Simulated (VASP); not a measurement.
# AlGaN2 (R-3m) in VASP: relaxation of cell and atoms with PBE

Aim: the relaxation of cell and atoms of AlGaN2 with PBE.

Everything below comes from runs of VASP 6.6.1. Logs are shortened: lines on timing, memory, paths and dates and some standing lists are left out, and cuts for length are marked.

## 1. The crystal as given

Symmetry: R-3m, No. 166, trigonal system. Conventional cell: a = 3.098 Å, b = 3.098 Å, c = 16.684 Å, α = 90.00°, β = 90.00°, γ = 120.00°. Around Al (site symmetry -3m) lie 6 N at 2.46 Å. Ga (site symmetry -3m) has 6 N at 2.10 Å as nearest neighbours. N (site symmetry 3m) has 3 Ga at 2.10 Å as nearest neighbours.

The cell was built by a generator and needn't be a form met in nature.

## 2. Relaxation of cell and atoms, PBE

The input, INCAR:

```
SYSTEM = AlGaN2
PREC = Normal
ENCUT = 520
EDIFF = 1E-4
ISMEAR = 0
SIGMA = 0.15
LREAL = .False.
LASPH = .True.
NELM = 60
ALGO = Fast
ISIF = 3
LWAVE = .False.
LCHARG = .False.
GGA = PE
IBRION = 2
NSW = 24
EDIFFG = -0.08
```

The input, KPOINTS:

```
Automatic mesh
0
Gamma
  6 6 6
  0 0 0
```

The input, POSCAR:

```
AlGaN2
1.0
    1.5489860500      0.8943075100      5.5613892100
   -1.5489860500      0.8943075100      5.5613892100
    0.0000000000     -1.7886150300      5.5613892100
Al Ga N
1 1 2
Direct
    0.5000000000      0.5000000000      0.5000000000
    0.0000000000      0.0000000000      0.0000000000
    0.7321488300      0.7321488300      0.7321488300
    0.2678511700      0.2678511700      0.2678511700
```

Potentials or basis: VASP PAW PBE potentials, release 64 (Al, Ga_d, N).

Run with:

```bash
$ cat potpaw_PBE.64/Al/POTCAR potpaw_PBE.64/Ga_d/POTCAR potpaw_PBE.64/N/POTCAR > POTCAR
$ mpirun -np 1 vasp_std > vasp.out
```

OUTCAR:

```text
SYSTEM = AlGaN2
   PREC = Normal
   ENCUT = 520
   EDIFF = 1E-4
   ISMEAR = 0
   LREAL = .False.
   LASPH = .True.
   NELM = 60
   ISIF = 3
   GGA = PE
   IBRION = 2
   NSW = 24
   EDIFFG = -0.08

 ion  position               nearest neighbor table
   1  0.500  0.500  0.500-   4 2.46   4 2.46   3 2.46   3 2.46   4 2.46   3 2.46
   2  0.000  0.000  0.000-   3 2.10   3 2.10   4 2.10   4 2.10   3 2.10   4 2.10
   3  0.732  0.732  0.732-   2 2.10   2 2.10   2 2.10   1 2.46   1 2.46   1 2.46
   4  0.268  0.268  0.268-   2 2.10   2 2.10   2 2.10   1 2.46   1 2.46   1 2.46

  LATTYP: Found a trigonal (rhomboedric) cell.
 ALAT       =     5.8419340676
 COS(alpha) =     0.8593914575

  Lattice vectors:

 A1 = (   1.5489860500,   0.8943075100,   5.5613892100)
 A2 = (  -1.5489860500,   0.8943075100,   5.5613892100)
 A3 = (   0.0000000000,  -1.7886150300,   5.5613892100)

Analysis of symmetry for initial positions (statically):
=====================================================================
 Subroutine PRICEL returns:
 Original cell was already a primitive cell.

 Routine SETGRP: Setting up the symmetry group for a
 trigonal (rhombohedral) supercell.

 Subroutine GETGRP returns: Found 12 space group operations
 (whereof 12 operations were pure point group operations)
 out of a pool of 12 trial point group operations.

The static configuration has the point symmetry D_3d.

Analysis of symmetry for dynamics (positions and initial velocities):
=====================================================================
 Subroutine PRICEL returns:
 Original cell was already a primitive cell.

 Routine SETGRP: Setting up the symmetry group for a
 trigonal (rhombohedral) supercell.

 Subroutine GETGRP returns: Found 12 space group operations
 (whereof 12 operations were pure point group operations)
 out of a pool of 12 trial point group operations.

The dynamic configuration has the point symmetry D_3d.

 Subroutine INISYM returns: Found 12 space group operations
 (whereof 12 operations are pure point group operations),
 and found     1 'primitive' translations

----------------------------------------------------------------------------------------

                                     Primitive cell

  volume of cell :      46.2241

  direct lattice vectors                    reciprocal lattice vectors
     1.548986050  0.894307510  5.561389210     0.322791803  0.186363934  0.059937063
    -1.548986050  0.894307510  5.561389210    -0.322791803  0.186363934  0.059937063
     0.000000000 -1.788615030  5.561389210     0.000000000 -0.372727869  0.059937062

  length of vectors
     5.841934068  5.841934068  5.841934069     0.377516246  0.377516246  0.377516245

  position of ions in fractional coordinates (direct lattice)
     0.500000000  0.500000000  0.500000000
     0.000000000  0.000000000  0.000000000
     0.732148830  0.732148830  0.732148830
     0.267851170  0.267851170  0.267851170

  ion indices of the primitive-cell ions
   primitive index   ion index
                 1           1
                 2           2
                 3           3
                 4           4

----------------------------------------------------------------------------------------

 KPOINTS: Automatic mesh

Automatic generation of k-mesh.
 Grid dimensions read from file:
 generate k-points for:    6    6    6

 Generating k-lattice:

  Cartesian coordinates                     Fractional coordinates (reciprocal lattice)
     0.053798634  0.031060656  0.009989510     0.166666667  0.000000000  0.000000000
    -0.053798634  0.031060656  0.009989510     0.000000000  0.166666667  0.000000000
     0.000000000 -0.062121311  0.009989510    -0.000000000 -0.000000000  0.166666667

  Length of vectors
     0.062919374  0.062919374  0.062919374

  Shift w.r.t. Gamma in fractional coordinates (k-lattice)
     0.000000000  0.000000000  0.000000000

 Subroutine IBZKPT returns following result:
 ===========================================

 Found     32 irreducible k-points:

 Following reciprocal coordinates:
            Coordinates               Weight
  0.000000  0.000000  0.000000      1.000000
  0.166667 -0.000000  0.000000      6.000000
  0.333333 -0.000000  0.000000      6.000000
  0.500000 -0.000000  0.000000      3.000000
  0.166667  0.166667  0.000000      6.000000
  0.333333  0.166667  0.000000     12.000000
[... 16 lines left out ...]
  0.500000  0.500000  0.166667      6.000000
 -0.333333  0.500000  0.166667     12.000000
 [... further k-points ...]
   k-points           NKPTS =     32   k-points in BZ     NKDIM =     32   number of bands    NBANDS=     17
   number of dos      NEDOS =    301   number of ions     NIONS =      4
   total plane-waves  NPLWV =  46656
   dimension x,y,z NGX =    36 NGY =   36 NGZ =   36
   dimension x,y,z NGXF=    72 NGYF=   72 NGZF=   72
   ions per type =               1   1   2
   NGX,Y,Z   is equivalent  to a cutoff of  10.24, 10.24, 10.24 a.u.
   NGXF,Y,Z  is equivalent  to a cutoff of  20.49, 20.49, 20.49 a.u.
 SYSTEM =  AlGaN2
   PREC   = normal    normal or accurate (medium, high low for compatibility)
   ISTART =      0    job   : 0-new  1-cont  2-samecut
   ICHARG =      2    charge: 1-file 2-atom 10-const
   ISPIN  =      1    spin polarized calculation?
   LNONCOLLINEAR =      F non collinear calculations
   LSORBIT =      F    spin-orbit coupling
   LASPH  =      T    aspherical Exc in radial PAW
   ENCUT  =  520.0 eV  38.22 Ry    6.18 a.u.  10.86 10.86 10.86*2*pi/ulx,y,z
   NELM   =     60;   NELMIN=  2; NELMDL= -5     # of ELM steps
   EDIFF  = 0.1E-03   stopping-criterion for ELM
   LREAL  =      F    real-space projection
   EDIFFG = -.8E-01   stopping-criterion for IOM
   NSW    =     24    number of steps for IOM
   IBRION =      2    ionic relax: 0-MD 1-quasi-New 2-CG
   NFREE  =      1    steps in history (QN), initial steepest desc. (CG)
   ISIF   =      3    stress and relaxation
   ISYM   =      2    0-nonsym 1-usesym 2-fastsym
   POTIM  = 0.5000    time-step for ionic-motion
   TEBEG  =    0.0;   TEEND  =   0.0 temperature during run
   PSTRESS=    0.0 pullay stress
   NELECT =      26.0000    total number of electrons
   NUPDOWN=      -1.0000    fix difference up-down
   EMIN   =  10.00;   EMAX   =-10.00  energy-range for DOS
   EFERMI =   0.00;   METHOD = LEGACY
   ISMEAR =     0;   SIGMA  =   0.15  broadening in eV -4-tet -1-fermi 0-gaus
   EFERMI_NEDOS =   21; number of points for ismear=-14 and -15
   IALGO  =     68    algorithm
   IMIX   =      4    mixing-type and parameters
     AMIX     =   0.40;   BMIX     =  1.00
     AMIX_MAG =   1.60;   BMIX_MAG =  1.00
  volume/ion in A,a.u.               =      11.56        77.98
  Fermi-wavevector in a.u.,A,eV,Ry     =   1.351376  2.553731 24.847204  1.826218
  Thomas-Fermi vector in A             =   2.478803
   LORBIT       =      0    0 simple, 1 ext, 2 COOP (PROOUT), +10 PAW based schemes
   GGA     = PE    functional components
   LHFCALC =     F    Hartree Fock is set to
   AEXX    =    0.0000 exact exchange contribution
   IVDW    =     0    specifies the selected vdW correction
   LEPSILON=     F    determine dielectric tensor
   LRPA    =     F    only Hartree local field effects (RPA)
 conjugate gradient relaxation of ions
 non-spin polarized calculation
 RMM-DIIS sequential band-by-band and
 Gauss-broadening in eV      SIGMA  =   0.15
  energy-cutoff  :      520.00
  volume of cell :       46.22
 maximum number of plane-waves:      1256
   NGX = 21   NGY = 21   NGZ = 21

--------------------------------------- Ionic step        1  -------------------------------------------

 number of electron      26.0000014 magnetization

 Free energy of the ion-electron system (eV)
  ---------------------------------------------------
  ext. energy  EPLUGINS =         0.00000000
  ---------------------------------------------------
  free energy    TOTEN  =       -22.69027714 eV

  energy without entropy =      -22.68415357  energy(sigma->0) =      -22.68721536

------------------------ aborting loop because EDIFF is reached ----------------------------------------

  FORCE on cell =-STRESS in cart. coord.  units (eV):
  Direction    XX          YY          ZZ          XY          YZ          ZX
  --------------------------------------------------------------------------------------
  -------------------------------------------------------------------------------------
  Total       -2.5101496     -2.5101496    -11.9041768      0.0000000      0.0000000      0.0000000
  in kB      -87.0044078    -87.0044079   -412.6112104      0.0000000      0.0000002      0.0000000
  external PRESSURE =    -195.5400087 kB  Pullay stress =       0.0000000 kB
[... 61 lines left out ...]
  energy  without entropy=      -25.0125095866  energy(sigma->0) =      -25.01250959

--------------------------------------- Ionic step        3  -------------------------------------------

 number of electron      26.0000001 magnetization

 E-fermi :  10.2641     XC(G=0): -12.8473

 val. band max:        9.5835107085   @ k =   0.0000   0.0000   0.0000
 cond. band min:      11.8234076581   @ k =   0.5000   0.5000   0.0000
 fundamental gap:      2.2398969496
 Fermi energy:        10.2640665749

 k-point     1 :       0.0000    0.0000    0.0000
  band No.  band energies     occupation
      1      -8.4958      2.00000
      2      -4.7156      2.00000
      3      -4.6089      2.00000
      4      -4.5217      2.00000
      5      -4.5217      2.00000
      6      -4.2946      2.00000
[... 9 lines left out ...]
     16      18.2895      0.00000
     17      21.3413      0.00000
[... 491 lines left out ...]
  FREE ENERGIE OF THE ION-ELECTRON SYSTEM (eV)
  ---------------------------------------------------
  free  energy   TOTEN  =       -25.0869286277 eV

  energy  without entropy=      -25.0869286277  energy(sigma->0) =      -25.08692863

[... ionic steps 4 to 8 ...]

--------------------------------------- Ionic step        9  -------------------------------------------

 number of electron      26.0000002 magnetization

------------------------ aborting loop because EDIFF is reached ----------------------------------------

  FORCE on cell =-STRESS in cart. coord.  units (eV):
  Direction    XX          YY          ZZ          XY          YZ          ZX
  --------------------------------------------------------------------------------------
  -------------------------------------------------------------------------------------
  Total       -0.7100252     -0.7100252      0.2050226      0.0000000     -0.0000000      0.0000000
  in kB      -31.0087913    -31.0087914      8.9539128      0.0000000     -0.0000000      0.0000000
  external PRESSURE =     -17.6878900 kB  Pullay stress =       0.0000000 kB
[... 61 lines left out ...]
  energy  without entropy=      -25.6429411201  energy(sigma->0) =      -25.64294112

--------------------------------------- Ionic step       11  -------------------------------------------

 number of electron      26.0000002 magnetization

 Free energy of the ion-electron system (eV)
  ---------------------------------------------------
  ext. energy  EPLUGINS =         0.00000000
  ---------------------------------------------------
  free energy    TOTEN  =       -25.64329121 eV

  energy without entropy =      -25.64329121  energy(sigma->0) =      -25.64329121

 E-fermi :   9.1331     XC(G=0): -12.5811

 val. band max:        8.4660936391   @ k =   0.5000   0.5000   0.5000
 cond. band min:      10.6547958665   @ k =   0.5000   0.5000   0.0000
 fundamental gap:      2.1887022273
 Fermi energy:         9.1331057208

 k-point     1 :       0.0000    0.0000    0.0000
  band No.  band energies     occupation
      1      -8.6181      2.00000
      2      -5.5061      2.00000
      3      -5.4994      2.00000
      4      -5.4488      2.00000
      5      -5.4488      2.00000
      6      -5.2667      2.00000
[... 9 lines left out ...]
     16      18.3606      0.00000
     17      18.6884      0.00000
[... 491 lines left out ...]
  FREE ENERGIE OF THE ION-ELECTRON SYSTEM (eV)
  ---------------------------------------------------
  free  energy   TOTEN  =       -25.6432912079 eV

  energy  without entropy=      -25.6432912078  energy(sigma->0) =      -25.64329121

 reached required accuracy - stopping structural energy minimisation
```

Wall time 2 min (1 thread of Intel Xeon 6975P-C (Granite Rapids), shared host); peak memory 0.23 GiB.

What came out:

```yaml
Free_energy: -25.6433 eV
Relaxed_volume: 9.08 Å³/atom
Relaxed_cell: a = 5.108 Å, b = 5.108 Å, c = 5.108 Å, α = 33.57°, β = 33.57°, γ = 33.57°
Space_group_after_relaxing_to_0.05_Å: R-3m (No. 166)
Energy_gained_by_relaxing: 738.3 meV/atom
Ionic_steps: 11
Pressure_after_relaxing: 0.2 GPa
Largest_force_after_relaxing: 0.011 eV/Å
Band_gap_on_the_k_mesh: 2.19 eV, indirect (least direct gap 2.62 eV)
```

Forces in eV/Å, atoms in the order of the input:
```
Al   0.000  0.000  0.000
Ga   0.000  0.000  0.000
N    0.000  0.000 -0.011
N    0.000  0.000  0.011
```

The path:
```
step  energy change (eV)  largest force (eV/Å)  pressure (GPa)  volume (Å³)
   1              0.0000                3.5585          -19.55        46.22
   2             -2.3222                3.5697           -1.94        37.23
   3             -2.3967                2.7298           15.88        34.49
   4             -2.4252                2.9540           11.52        35.07
   5             -2.5306                2.8773           11.72        35.14
   6             -2.8222                0.2687            8.59        35.11
   7             -2.9275                0.0477           -6.19        37.39
   8             -2.9479                0.0353           -2.81        36.72
   9             -2.9478                0.0365           -1.77        36.69
  10             -2.9527                0.0046            1.54        36.20
  11             -2.9530                0.0112            0.23        36.30
```

Final structure:
```
Al Ga N
1.0
     1.47516    0.85168    4.81586
    -1.47516    0.85168    4.81586
     0.00000   -1.70337    4.81586
Al Ga N
1 1 2
Direct
  0.50000 0.50000 0.50000
  0.00000 0.00000 0.00000
  0.75396 0.75396 0.75396
  0.24604 0.24604 0.24604
```

Caveat: the volume moved by over 15 % at a fixed basis, so the end points are rough; the relaxation stopped at a loose force limit of 0.08 eV/Å, so its end isn't a converged minimum. As with any semilocal functional, this PBE gap is likely too small.
